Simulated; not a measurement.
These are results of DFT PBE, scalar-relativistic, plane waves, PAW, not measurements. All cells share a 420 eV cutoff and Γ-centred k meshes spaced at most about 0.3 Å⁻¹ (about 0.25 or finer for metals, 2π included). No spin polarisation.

Each guess is relaxed in cell and atoms at zero pressure, on a coarse mesh first where it starts far from rest and then on a converged one. The steps can't lower the symmetry of the start, but it can rise. Energies are static (0 K, no zero-point motion).

Two unrelaxed guesses for TiAl3:

A.

```
CELL_PARAMETERS angstrom
6.04799 0.00000 0.00000
-3.02400 5.23772 0.00000
0.00000 0.00000 4.71822
ATOMIC_POSITIONS crystal
Ti 0.66667 0.33333 0.25000
Ti 0.33333 0.66667 0.75000
Al 0.17746 0.35493 0.25000
Al 0.17746 0.82254 0.25000
Al 0.64507 0.82254 0.25000
Al 0.35493 0.17746 0.75000
Al 0.82254 0.17746 0.75000
Al 0.82254 0.64507 0.75000
```

B.

```
CELL_PARAMETERS angstrom
1.86702 -3.17077 0.00000
1.86702 3.17077 0.00000
0.00000 0.00000 4.97682
ATOMIC_POSITIONS crystal
Ti 0.00000 0.00000 0.50000
Al 0.50000 0.50000 0.68455
Al 0.50000 0.50000 0.31545
Al 0.50000 0.50000 0.00000
```

**Question.** Do they relax into the same structure? If not, which is lower?

**Answer.** No. A ends lower, by 260 meV/atom. A: P6_3/mmc at 18.7 Å³/atom → P6_3/mmc (Ni3Sn (D0_19) type) at 15.9 Å³/atom; B: Cmmm at 14.7 Å³/atom → P4/mmm at 18.2 Å³/atom. Counting all near atoms (those within 1.25 times the shortest distance at each site; a slash parts the counts of unlike sites), the end of A has Ti 12, Al 12 and the end of B has Ti 12, Al 6/9. End of A. Conventional cell: a = 5.577 Å, c = 4.716 Å. Ti is surrounded by 12 Al at 2.79–2.86 Å; Al has 8 Al at 2.77–2.85 Å and 4 Ti at 2.79–2.86 Å. End of B. Conventional cell: a = 2.795 Å, c = 9.339 Å. Around Ti lie 4 Ti at 2.79 Å and 8 Al at 2.82 Å; Al on a site of symmetry 4mm has 5 Al at 2.66–2.79 Å and 4 Ti at 2.82 Å; Al on a site of symmetry 4/mmm has 6 Al at 2.66–2.79 Å.

Ends held by symmetry can be saddle points. Neither end is the lowest form computed: that has Ti and Al ordered on fcc sites, space group I4/mmm (No. 139) and lies 85 meV/atom below the better end. Some candidate types were left out of the draw beforehand, so a known form may be missing.
